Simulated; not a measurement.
## Bands of GaBi

```
Ga Bi
1.0
     0.00000    3.22637    3.22637
     3.22637    0.00000    3.22637
     3.22637    3.22637    0.00000
Ga Bi
1 1
Direct
  0.00000 0.00000 0.00000
  0.25000 0.25000 0.25000
```

Atoms are numbered in the order listed.

The structure comes from a relaxation in the same program, started in the zincblende type, and has space group F-43m. Whether it is a known phase or the ground state wasn't checked.

No spin–orbit coupling, which matters for the heavy atoms here.

All numbers below come from DFT, PBE, all-electron LAPW, scalar-relativistic.

Settings: a Γ-centred 10×10×10 k mesh, Fermi–Dirac smearing of 0.03 eV, basis error target 0.5 meV/atom, no spin polarisation.

Points in fractions of the reciprocal vectors of this cell: Γ (0, 0, 0), X (-0.5, -0.5, 0), U (-0.375, -0.375, 0.25), K (-0.375, 0, 0.375), L (0, 0, 0.5), W (-0.5, -0.25, 0.25). The path joins them by straight lines in the order Γ–X–U–K–Γ–L–W–X; legs that retrace an earlier one aren't tabulated. Energies are in eV from the Fermi level.

**Question.** Is there a gap?

**Answer.** None at this level of theory (metallic, semimetallic, or a small gap that the functional closes).

**Question.** List the levels between -5 and 5 eV at the symmetry points.

**Answer.** 
Γ: -1.94, 0.16 (×3), 2.83 (×3)
X: -2.14 (×2), 1.05, 1.24
U: -3.02, -1.80, 1.36, 3.59
K: -3.02, -1.80, 1.36, 3.59
L: -0.89 (×2), -0.27, 3.82 (×2)
W: -2.81, -2.58, 3.34, 3.57, 4.40, 4.74

Time and hardware: the run behind this (2 atoms in its input) needed 50 s on one thread (processor not recorded). The program was a development build.
